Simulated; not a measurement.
input.yaml

```yaml
crystal:
  lattice:
    - [2.2295160349, 0.0, 0.0]
    - [-1.1147580175, 1.9308175243, 0.0]
    - [0.0, 0.0, 3.5083258361]
  atoms:
    - { symbol: Be, position: [0.3333333333, 0.6666666667, 0.25] }
    - { symbol: Be, position: [0.6666666667, 0.3333333333, 0.75] }
hamiltonian:
  xc: lda
  pseudopotentials:
    kind: paw
    paw:
      Be: "pseudopotentials/Be.paw"
basis:
  ecutwfc: 420
  fft_grid_basis: typed
kpoints:
  mp_grid: { grid: [16, 16, 9], shift: [0, 0, 0] }
magnetization:
  spin_polarized: false
scf:
  occupations: { method: cold, width: 0.03 }
  lower_state_search: "off"
output:
  stress: true
  write_density: true
  write_potential: true
  elf: true
  volumetric_format: npy
```

and its output:

```
Warning: the record states the generating functional pbe (its physics header spells it `PBE`), which answers neither for hamiltonian.xc's functional nor for the lda family's — results may be inconsistent (PPs are generated against a specific XC)
Engine: dft, aarch64-unknown-linux-gnu
Pseudopotentials: kind: paw
Pseudopotential: Be, paw, valence charge 2, recommended cutoff 420 eV (normal) 
Functional definition: SPW92
  exchange = slater_x
  correlation = pw_c
Crystal: 2 atoms, lattice volume = 15.103 Å³
Basis set: ecut = 420 eV, 299 PW (Γ)
Bands: 6, of which v1, the nominal top of the filled ones, is band 2 counted from 1 (1 counted from 0)
Symmetry: 24 space group operations
Space group: P63/mmc (ITA 194), of the structure as read, at distance tolerance 2.5e-5 Å
k-points: 150 of 2304
Non-local potential: Be, projectors of the file, l = 0: 2, l = 1: 2, l = 2: 1
PAW form: soft (Blöchl's): semilocal exchange-correlation on the pseudo side does not see the compensation charge
PAW frozen core: Be, regenerated for the run's functional, and the local potential with it (the file was generated under x = pbe(κ = 0.804, μ = 0.2195149727645171), c = pbe(β = 0.06672455060314922))
PAW one-centre angular grid: Be, 110 points (default); XC on 64 Gauss nodes
Initial density: superposition of atomic densities (neutral atoms: chi_scale 0, normalization atom), corrected by the library's trained network
Initial wavefunctions: pseudopotential atomic-orbital guess
Functional: x = slater, c = lda
SCF iter   1: F=—  HF=-176.473549 eV  |F-HF|=—  |Δ(HF+E_count)|=         —  Δρ=2.39e-3  dr2=4.88e-4  ethr=1.77e-3  ⟨swp⟩=5.7  Hψ=8318  notcnv=0
SCF iter   2: F=—  HF=-176.473330 eV  |F-HF|=—  |Δ(HF+E_count)|=   2.20e-4  S|Δr|=    0.00e0  Δρ=1.19e-3  dr2=1.19e-4  ethr=1.22e-5  ⟨swp⟩=1.3  Hψ=2143  notcnv=0
SCF iter   3: F=—  HF=-176.473255 eV  |F-HF|=—  |Δ(HF+E_count)|=   7.42e-5  S|Δr|=    0.00e0  Δρ=1.70e-5  dr2=2.61e-8  ethr=2.50e-9  ⟨swp⟩=7.0  Hψ=5684  notcnv=0
SCF iter   4: F=-176.473255 eV  HF=-176.473255 eV  |F-HF|=1.09e-10  |Δ(HF+E_count)|=   7.88e-9  S|Δr|=    0.00e0  Δρ=1.64e-6  dr2=1.28e-10  ethr=6.52e-10  ⟨swp⟩=4.0  Hψ=3152  notcnv=0
SCF 1 converged in 4 iterations: F = -176.473255 eV  dr2 = 1.28e-10
SCF converged after 4 iterations
Stability not checked: this state was not tested for a lower state beside it, because cold or Methfessel-Paxton smearing, or corrected tetrahedra, fill the levels in a way that the test cannot read (fill_not_monotonic; see scf.lower_state_search)
Free energy (F): -176.473255 eV
Harris-Foulkes:  -176.473255 eV  (|F-HF|=1.09e-10)
Internal energy: -176.473193 eV  (E = F + TS)
E sigma→0 (E₀):  -176.473234 eV
Entropy (-TS):   -0.000063 eV (-0.031 meV/atom)
Fermi energy:    8.323736 eV
Step filling:    the computed levels leave a gap of 0.0269 eV = 0.9 smearing widths at the electron count; against every level under it full and every level over it empty, smearing changes F+E_penalty+E_count by -6.59e-3 meV and its σ→0 estimate by +0.014 meV
--- Per-component energies (eV) ---
  E_band       = 12.866416
  E_kinetic    = 43.679088
  E_local      = 5.213853  (includes V_loc(G=0)·N_el)
  E_nonlocal   = 9.524967
  E_hartree    = 0.081259
  E_xc         = -39.881971
  E_vxc        = -42.475102  (∫ρ·V_xc dr)
  E_paw        = -110.374963  (= ΣΔE_a)
  E_vpaw       = -3.238912  (= ΣTr[D̂ρ^β])
  E_aug_tail   = -0.000001  (compensation charges beyond the density's cutoff)
  E_ewald      = -84.776000
  E_core_change = 0.060574  (= ΣΔE_core)
  E_smearing   = -0.000063  (= −TS)
  E_closure    = 0.000000  (closes the sum)
  Σ components = -176.473255   (vs F -176.473255, Δ=0.00e0)
--- Stress (GPa, compression-positive) ---
        0.108433      -0.000000       0.000000
        0.000000       0.108433       0.000000
        0.000000       0.000000      -0.258127
  P = ⅓ Tr σ = -0.0138 GPa (-0.138 kbar)
--- Band table (eV; the first three rows and the last of 150) ---
  k-point 0: bands = ["-3.0886", "3.7616", "9.7610", "24.6515", "24.6515", "27.5836"]
  k-point 1: bands = ["-2.9816", "3.1809", "10.5984", "24.7508", "24.7508", "27.5446"]
  k-point 2: bands = ["-2.6604", "1.9809", "12.5632", "25.0399", "25.0399", "26.8152"]
  k-point 149: bands = ["6.5875", "6.9661", "8.6167", "9.6453", "15.1095", "15.3369"]
```

Launched by

```sh
dft run input.yaml --threads 2 --pin off --max-ram 5120MiB --backend cpu --events-out ev --progress --plain --runs-dir out
```

On 2 threads of Arm Neoverse V1 (shared host) this took about 0.94 s of wall time and 1.7 s of CPU time, with 0.26 GiB at the peak.
